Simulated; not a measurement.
# Two states of LuFe2PdO4

```xyz
8
Lattice="3.5760 -0.0179 -0.0347 -1.8035 3.2539 0.0936 -0.0748 -1.9477 8.7798" Properties=species:S:1:pos:R:3 pbc="T T T"
Lu    0.2252    0.0727    0.0121
Fe   -0.1546    0.0774    5.8474
Fe    1.8724    1.2418    3.0082
O    -0.0638    0.0825    3.3215
O     1.8071    1.2385    5.6138
O    -0.1647    0.1070    7.6801
O     1.7297    0.9512    1.0596
Pd    0.0499    2.1346    3.9081
```

Level: PBE; 420 eV; 6×6×2 (shifted by 0.5, 0, 0 steps) mesh; fermi-dirac occupations (width 0.1 eV); the program, fixed geometry. The cell carries a charge of -1 e on a uniform background.

State A: Fe2 up, Fe3 down, Pd8 down (collinear spin). State B: Fe2 up, Fe3 up, Pd8 up (collinear spin).

Compare the two self-consistent states.

State B is lower by 6.8 meV an atom at zero smearing; in free energy at this smearing B lies -4.4 meV an atom from A. So small a gap isn't resolved on this mesh where a state is a metal.

| state | free energy (meV/atom) | largest moment in a small sphere (μB) | net moment (μB/cell) | gap on mesh (eV) | pressure (GPa) | largest force (eV/Å) |
| --- | --- | --- | --- | --- | --- | --- |
| A | 4.4 | 2.98 | 0.07 | metal | n/a | 3.74 |
| B | 0.0 | 3.02 | 7.96 | metal | n/a | 3.74 |

Origin: a cell with a point defect, so it need not be a known compound. Caveats: semilocal functionals often miss the gap of such magnets; the k mesh is coarse if the cell is a metal; atoms or cell far from equilibrium; charged cell with a uniform background.

Time and hardware: of two timed runs behind this (inputs of 8 atoms), the shorter needed 1.9 min of wall time and the longer 2 min, on one thread (processor not recorded). The program was a development build.
